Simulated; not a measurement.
Te₃Pb₄Se (I4/mmm) at 2 levels of theory

One geometry, relaxed with PBE; plane waves with PAW potentials, scalar-relativistic. No spin polarisation. Gaps are the least over mesh and band path; pressure is positive in compression.

```cif
data_structure
_symmetry_space_group_name_H-M 'I4/mmm'
_symmetry_Int_Tables_number 139
_cell_length_a 6.4962
_cell_length_b 6.4962
_cell_length_c 12.9652
_cell_angle_alpha 90.000
_cell_angle_beta 90.000
_cell_angle_gamma 90.000
_cell_volume 547.14
loop_
_atom_site_label
_atom_site_type_symbol
_atom_site_symmetry_multiplicity
_atom_site_Wyckoff_symbol
_atom_site_fract_x
_atom_site_fract_y
_atom_site_fract_z
_atom_site_occupancy
Te1 Te 4 d 0.00000 0.50000 0.25000 1
Te2 Te 2 b 0.50000 0.50000 0.00000 1
Pb1 Pb 4 c 0.00000 0.50000 0.00000 1
Pb2 Pb 4 e 0.00000 0.00000 0.23984 1
Se1 Se 2 a 0.00000 0.00000 0.00000 1
```

| level | cutoff (eV) | k mesh | gap (eV) | pressure (GPa) |
| --- | --- | --- | --- | --- |
| PBE | 420 | 8×8×8 | 0.44 | 0.0 |

What comes out on the same cell with r2SCAN?

```csv
level,cutoff (eV),k mesh,gap (eV),pressure (GPa)
r2SCAN,500,8×8×8,0.70,-0.7
```

Spin-orbit coupling matters for the bands of heavy elements and is left out.

The structure comes from a generated guess; another structure or a mixture of phases may lie lower.

Wall times with 8 atoms in the input, where recorded: PBE cell relaxation, 3.6 min; PBE single point, 8.8 min; r2SCAN single point, 15 min. They ran on one thread of Arm Neoverse V1. The times give a sense of scale, and aren't a controlled comparison. The hosts were shared, so the times are rough. The program was a development build.
